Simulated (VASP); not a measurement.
Runs of VASP 6.6.1 on Ga2PN. The structure is trigonal, space group R3m (No. 160). The conventional cell has a = 3.521 Å, b = 3.521 Å, c = 17.249 Å, α = 90.00°, β = 90.00°, γ = 120.00°. Ga (site symmetry 3m) is surrounded by 3 N at 2.16 Å and 1 P at 2.16 Å. Ga (site symmetry 3m) has 1 N at 2.16 Å and 3 P at 2.16 Å as nearest neighbours. N (site symmetry 3m) has 4 Ga at 2.16 Å as nearest neighbours. P (site symmetry 3m) is surrounded by 4 Ga at 2.16 Å. The cell comes from a database or a generator and needn't be the stable form of this composition.

```csv
task,level,cell,k mesh,cutoff (eV),mesh quality,gap on the mesh (eV),pressure (GPa),relaxed volume (Å³/atom),largest force (eV/Å)
relaxation of cell and atoms,PBE,relaxed,8 × 8 × 8,600,not flagged,none,0.0,(a),0.01
relaxation of cell and atoms,r2SCAN,relaxed,8 × 8 × 8,600,not flagged,none,0.0,15.65,-
band structure,PBEsol,as given,8 × 8 × 8,520,not flagged,0.35,5.1,-,(b)
relaxation of cell and atoms,PBEsol,relaxed,3 × 3 × 3,600,coarse,none,0.1,15.74,0.01
```

Alike in all rows: potentials or basis VASP PAW PBE potentials, release 64 (Ga_d, N, P); no spin polarisation; smearing gaussian 0.02 eV.

**Question.** Estimate the missing entries.

**Answer.** (a) 16.16; (b) 3.86.

Caveats: some runs use coarse meshes; the PAW data sets were made with another functional, which shifts forces and pressure a little (some runs).

A k mesh can miss the band edges, and the runs leave out spin-orbit coupling on Ga.

A gap of «none» marks a metal or a gap under the smearing width.

Not every run made on this cell is shown here.

Wall time of the runs with 4 atoms in the input: PBEsol cell relaxation, 63 s; PBEsol band structure, 74 s; PBE cell relaxation, 12 min; r2SCAN cell relaxation, 28 min. They ran on one MPI rank of Intel Xeon 6975P-C (Granite Rapids) or Intel Xeon Platinum 8488C (Sapphire Rapids). Launch command: `mpirun -np 1 vasp_std > vasp.out`. This isn't a like-for-like benchmark. The hosts were shared, so the times are rough.
